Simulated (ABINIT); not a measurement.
# TaTe (Pm-3m) in ABINIT: single point with PBE+D3

Aim: the single point of TaTe with PBE+D3.

Everything below comes from runs of ABINIT 10.8.3 (patched build). Logs are shortened: lines on timing, memory, paths and dates and some standing lists are left out, and cuts for length are marked. The log counts tension as positive stress, the text compression.

## 1. Starting point

Symmetry: Pm-3m, No. 221, cubic system. The conventional cell has a = 3.617 Å, b = 3.617 Å, c = 3.617 Å, α = 90.00°, β = 90.00°, γ = 90.00°. Around Ta (site symmetry m-3m) lie 8 Te at 3.13 Å. Te (site symmetry m-3m) is surrounded by 8 Ta at 3.13 Å.

The cell was built by a generator and needn't be a form met in nature.

## 2. Single point, PBE+D3

run.abi reads:

```
# Pseudopotentials
pp_dirpath "./"
pseudos "Ta.upf, Te.upf"

# Structure
acell 3.61694559 3.61694559 3.61694559 Angstrom
rprim
     1.0000000000     0.0000000000     0.0000000000
     0.0000000000     1.0000000000     0.0000000000
     0.0000000000     0.0000000000     1.0000000000
ntypat 2
znucl 73 52
natom 2
typat 1 2
xcart
     0.0000000000     0.0000000000     0.0000000000
     1.8084727950     1.8084727950     1.8084727950 Angstrom

# Plane-wave basis
ecut 22.8

# k points
kptopt 1
ngkpt 5 5 5
nshiftk 1
shiftk 0.0 0.0 0.0

# Exchange and correlation
ixc 11
vdw_xc 6

# Bands and occupations
nband 19
occopt 3
tsmear 0.05 eV

# SCF cycle
nstep 100
tolvrs 1.0e-10

# Output
iomode 3
prtwf 0
prteig 0
prtebands 0
enunit 1
prtvol 2
prtden 1
prtvha 1
prtvclmb 1
prtpot 1
prtelf 1
```

Potentials or basis: PseudoDojo NC SR PBE v0.4.1 standard.

Launch:

```
$ abinit run.abi > log 2>&1
```

run.abo:

```text
.Version 10.8.3 of ABINIT
 Symmetries : space group Pm -3 m (#221); Bravais cP (primitive cubic)
================================================================================
 Values of the parameters that define the memory need of the present run
     intxc =       0    ionmov =       0      iscf =       7    lmnmax =       8
     lnmax =       8     mgfft =      30  mpssoang =       4    mqgrid =    3001
     natom =       2  nloc_mem =       1    nspden =       1   nspinor =       1
    nsppol =       1      nsym =      48    n1xccc =    2501    ntypat =       2
    occopt =       3   xclevel =       2
       mpw =        1679          nfft =       27000          nkpt =          10
================================================================================
================================================================================

--------------------------------------------------------------------------------
------------- Echo of variables that govern the present computation ------------
--------------------------------------------------------------------------------
 -outvars: echo values of preprocessed input variables --------
            acell      6.8350365774E+00  6.8350365774E+00  6.8350365774E+00 Bohr
              amu      1.80947900E+02  1.27600000E+02
             ecut      2.28000000E+01 Hartree
           enunit           1
              ixc          11
         kptrlatt        5    0    0      0    5    0      0    0    5
          kptrlen      3.41751829E+01
            natom           2
            nband          19
            ngfft          30      30      30
             nkpt          10
            nstep         100
             nsym          48
           ntypat           2
           occopt           3
        prtebands           0
           prteig           0
           prtelf           1
           prtpot           1
         prtvclmb           1
           prtvha           1
           prtvol           2
            prtwf           0
          spgroup         221
           tolvrs      1.00000000E-10
           tsmear      1.83746611E-03 Hartree
            typat      1  2
           vdw_xc           6
           xangst      0.0000000000E+00  0.0000000000E+00  0.0000000000E+00
                       1.8084727950E+00  1.8084727950E+00  1.8084727950E+00
            xcart      0.0000000000E+00  0.0000000000E+00  0.0000000000E+00
                       3.4175182887E+00  3.4175182887E+00  3.4175182887E+00
             xred      0.0000000000E+00  0.0000000000E+00  0.0000000000E+00
                       5.0000000000E-01  5.0000000000E-01  5.0000000000E-01
            znucl       73.00000   52.00000

================================================================================

 chkinp: Checking input parameters for consistency.

================================================================================
== DATASET  1 ==================================================================
[... 181 lines left out ...]
 kpt#   2, nband= 19, wtk=  0.04800, kpt=  0.2000  0.0000  0.0000 (reduced coord)
 -59.04266  -28.03139  -28.01476  -28.00306  -27.95872  -27.95872  -25.41042  -25.38175
 -25.38175   -3.43298    5.25196    7.94878    7.94878    7.96936    9.24296   11.10630
  11.83115   11.83115   12.54210
 kpt#   3, nband= 19, wtk=  0.04800, kpt=  0.4000  0.0000  0.0000 (reduced coord)
 -59.04170  -28.04069  -28.01541  -28.00870  -27.95925  -27.95925  -25.45178  -25.37627
 -25.37627   -2.60852    2.81192    7.42538    7.42538    8.36340   11.20999   11.29768
  13.41014   13.41014   13.85423
 kpt#   4, nband= 19, wtk=  0.09600, kpt=  0.2000  0.2000  0.0000 (reduced coord)
 -59.04202  -28.02276  -28.02085  -27.96878  -27.95817  -27.92583  -25.40725  -25.40693
 -25.37907   -3.09679    5.15662    5.98900    7.94047    8.59268   10.39818   10.55686
  10.66323   12.56182   14.49953
 kpt#   5, nband= 19, wtk=  0.19200, kpt=  0.4000  0.2000  0.0000 (reduced coord)
[... 8 lines left out ...]
 -59.04135  -27.97792  -27.97792  -27.94615  -27.93288  -27.93288  -25.40586  -25.40314
 -25.40314   -2.78856    5.50980    5.98907    5.98907    9.40552    9.40552   11.19987
  11.96934   11.96934   14.03849
 kpt#   8, nband= 19, wtk=  0.19200, kpt=  0.4000  0.2000  0.2000 (reduced coord)
 -59.04042  -28.01105  -27.99949  -27.96714  -27.94967  -27.91922  -25.44486  -25.40154
 -25.39709   -2.15350    3.72046    5.94709    6.93442    8.99098    9.72382   10.66466
  11.97354   13.43741   13.46839
 kpt#   9, nband= 19, wtk=  0.19200, kpt=  0.4000  0.4000  0.2000 (reduced coord)
 -59.03950  -28.04101  -28.00230  -27.98999  -27.95871  -27.93076  -25.43966  -25.43864
 -25.39539   -1.68348    4.46841    4.71474    6.88501    8.42445   10.02750   10.07137
  12.28347   12.59730   13.53083
 kpt#  10, nband= 19, wtk=  0.06400, kpt=  0.4000  0.4000  0.4000 (reduced coord)
 -59.03842  -27.98925  -27.98925  -27.94867  -27.91889  -27.91889  -25.43334  -25.43052
 -25.43052   -1.07168    4.49499    4.49499    4.98474    9.63768   10.45743   10.45743
  13.02283   13.02339   13.57763
 Total charge density [el/Bohr^3]
)     Maximum=    1.5445E+00  at reduced coord.    0.5333    0.5333    0.6000
)Next maximum=    1.5445E+00  at reduced coord.    0.4667    0.5333    0.6000
)     Minimum=    1.0815E-04  at reduced coord.    0.5000    0.5000    0.5000
)Next minimum=    1.7017E-02  at reduced coord.    0.5000    0.5000    0.0000
   Integrated=    2.9000E+01

--- !EnergyTerms
iteration_state     : {dtset: 1, }
comment             : Components of total free energy in Hartree
kinetic             :  7.33738439746378E+01
hartree             :  3.00801530050305E+01
xc                  : -3.92771929592512E+01
Ewald energy        : -1.12615110019960E+02
psp_core            :  5.30491751857859E+00
local_psp           : -1.02153505407010E+02
non_local_psp       : -2.44159872840980E+01
VdWaals_dft_d       : -2.78189298267481E-02
internal            : -1.69730700101899E+02
'-kT*entropy'       : -9.37585583134081E-04
total_energy        : -1.69731637687483E+02
total_energy_eV     : -4.61863315127699E+03
band_energy         : -1.81270918441274E+01
...

 Cartesian components of stress tensor (hartree/bohr^3)
  sigma(1 1)=  5.12237840E-03  sigma(3 2)=  0.00000000E+00
  sigma(2 2)=  5.12237840E-03  sigma(3 1)=  0.00000000E+00
  sigma(3 3)=  5.12237840E-03  sigma(2 1)=  0.00000000E+00

-Cartesian components of stress tensor (GPa)         [Pressure= -1.5071E+02 GPa]
- sigma(1 1)=  1.50705576E+02  sigma(3 2)=  0.00000000E+00
- sigma(2 2)=  1.50705576E+02  sigma(3 1)=  0.00000000E+00
- sigma(3 3)=  1.50705576E+02  sigma(2 1)=  0.00000000E+00

== END DATASET(S) ==============================================================
================================================================================

 -outvars: echo values of variables after computation  --------
            acell      6.8350365774E+00  6.8350365774E+00  6.8350365774E+00 Bohr
           etotal     -1.6973163769E+02
            fcart     -0.0000000000E+00 -0.0000000000E+00 -0.0000000000E+00
                      -0.0000000000E+00 -0.0000000000E+00 -0.0000000000E+00
           strten      5.1223784008E-03  5.1223784008E-03  5.1223784008E-03
                       0.0000000000E+00  0.0000000000E+00  0.0000000000E+00
           xangst      0.0000000000E+00  0.0000000000E+00  0.0000000000E+00
                       1.8084727950E+00  1.8084727950E+00  1.8084727950E+00
             xred      0.0000000000E+00  0.0000000000E+00  0.0000000000E+00
                       5.0000000000E-01  5.0000000000E-01  5.0000000000E-01
 Calculation completed.
```

Wall time 12 s (1 thread of Arm Neoverse V1, shared host); peak memory 0.06 GiB.

What came out:

```
Free energy                                           : -4618.6332 eV
Band gap on the k mesh                                : none (metal or under the smearing width)
Valence electrons inside the program's atomic spheres : Ta 9.21; Te 11.95
```

Caveat: the cutoff is too short for stress, so the log's stress isn't used; pairwise dispersion overbinds metals, which lowers pressure and volume. Spin-orbit coupling is left out, which matters for the levels of Ta, Te.
